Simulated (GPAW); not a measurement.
Crystal: C.

```
C
1.0
     2.61972    0.00000    0.00000
     0.00000    2.61972    0.00000
     0.00000    0.00000    2.61972
C
3
Direct
  0.00000 0.50000 0.50000
  0.50000 0.00000 0.50000
  0.50000 0.50000 0.00000
```

The cell was built by a generator and needn't be a form met in nature.

- Program: GPAW 26.7.0
- Task: relaxation of cell and atoms
- Functional: revPBE
- Potentials or basis: the program's PAW data sets (release 1.2.1) made for this functional
- Cutoff: 800 eV
- Basis: pw
- k mesh: 10 × 10 × 10
- Occupations: fermi-dirac, width 0.05 eV
- Spin: no spin polarisation

At the start: pressure 6.0 GPa; volume 5.99 Å³/atom.

Question: Where does the relaxation end?

Answer: Over 3 steps the energy falls by 4.6 meV/atom and the volume is 6.18 Å³/atom (+3.1 %); space group Pm-3m (No. 221, to 0.05 Å).

The path:
```csv
step,energy change (eV),largest force (eV/Å),pressure (GPa),volume (Å³)
1,0.0000,0.0000,6.00,17.98
2,-0.0025,0.0000,5.35,18.04
3,-0.0138,0.0000,0.45,18.53
```

Final structure:
```
C
1.0
     2.64632    0.00000    0.00000
     0.00000    2.64632    0.00000
     0.00000    0.00000    2.64632
C
3
Direct
  0.00000 0.50000 0.50000
  0.50000 0.00000 0.50000
  0.50000 0.50000 0.00000
```

Caveat: the real-space grid changes only in steps as the cell moves.

Run time: the revPBE cell relaxation behind this (3 atoms in its input) took 33 s of wall time on one thread of Arm Neoverse V2. The host was shared with other jobs.
